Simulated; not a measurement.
The elements of this relaxed trial crystal are hidden behind letters.

```
lattice vectors (Å)
  -5.6924    5.6924    5.6924
   5.6924   -5.6924    5.6924
   5.6924    5.6924   -5.6924
fractional positions
X 0.5000 0.7500 0.2500
X 0.7500 0.2500 0.5000
X 0.7500 0.5000 0.2500
X 0.5000 0.2500 0.7500
X 0.2500 0.7500 0.5000
X 0.2500 0.5000 0.7500
Z 0.6720 0.0000 0.3280
Z 0.6720 0.6720 0.3440
Z 0.3280 0.6560 0.3280
Z 0.3280 0.6720 0.0000
Z 0.6560 0.3280 0.3280
Z 0.6720 0.3440 0.6720
Z 0.0000 0.3280 0.6720
Z 0.6720 0.3280 0.0000
Z 0.0000 0.6720 0.3280
Z 0.3280 0.0000 0.6720
Z 0.3280 0.3280 0.6560
Z 0.3440 0.6720 0.6720
```

Level of theory: DFT PBE, scalar-relativistic, plane waves, PAW. Plane waves to 420 eV, a 4×4×4 mesh through Γ for the 18-atom cell and 0.02 eV Gaussian smearing; no spin polarisation.

- Space group: Im-3m (No. 229)
- Conventional cell: a = 11.385 Å
- Volume per atom: 40.99 Å³
- Density: 1.25 g/cm³
- Formation energy: −0.271 eV/atom
- Gap on the 4×4×4 mesh of the 18-atom cell: 0.91 eV

Energies are uncorrected and count from the elements' standard states at the same level.

Question: X is a p-block element of period 3 and Z is a p-block element of period 3. Which elements are they?

Answer: X = Si, Z = S, so the formula is SiS2. Density times volume gives a mean mass of 1.25 × 40.99/1.6605 = 30.9 u per atom, and this set has 30.7 u. Among the elements that the hints allow, noble gases aside, only these give it. Around Si lie 4 S at 2.15 Å; S is surrounded by 2 Si at 2.15 Å.

Kohn–Sham gaps at this level usually fall short of measured ones. Symmetry constrained the relaxation, so the result can be a saddle point. Another cell of SiS2 relaxed alike, in P2_1, lies 269 meV/atom lower, so this cell isn't the stable form at this level.

Wall times, where recorded: PBE single point (18 atoms), 7 s; PBE cell relaxation (3 runs, 12 to 18 atoms), 78 s to 4 min each. They ran on one thread of Arm Neoverse V1 or Arm Neoverse V2. Launch command: `dft run input.yaml --threads 1 --pin off --max-ram 2560MiB --backend cpu --events-out ev --progress --plain --runs-dir out`. Each time covers all that its run computed. The hosts were shared with other jobs. The program was a development build.
